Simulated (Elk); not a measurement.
Fractional nuclear charges stand for the mean of neighbouring elements (the virtual-crystal approximation); no such atom exists.

Elk 11.2.3 (with local patches), all-electron APW+lo, PBE, scalar-relativistic bands, R·Kmax = 7.5, lmax = 8, energies extrapolated to zero smearing, Fermi–Dirac smearing of 0.054 eV, spheres of 2.37 bohr, meshes bcc 18×18×18, fcc 17×17×17, hcp 16×16×9; all structures at 14.25 Å³/atom, hcp at c/a = 1.62. For eight real non-magnetic metals such differences agreed with a second LAPW code within 2 meV/atom on the same meshes, but the meshes themselves leave up to 10 meV/atom. N(EF) comes from the interpolated density of states. The volume was set, not relaxed.

| structure | E − E(bcc, no spin) (meV/atom) | N(EF), interpolated DOS (states/eV/atom) |
| --- | --- | --- |
| bcc | 0.0 | 2.14 |
| fcc | -304.9 | 1.71 |
| hcp | -257.3 | 2.05 |

Problem. Which nuclear charge gives this table?

Solution. Z = 45.15, between Rh and Pd. Other candidates weren't computed, and some may come near.

Timing: 3 timed runs behind this took 17 to 39 s of wall time each, on one thread of Arm Neoverse V1. Launch command: `OMP_NUM_THREADS=1 elk`. The hosts were shared, so the times are rough.
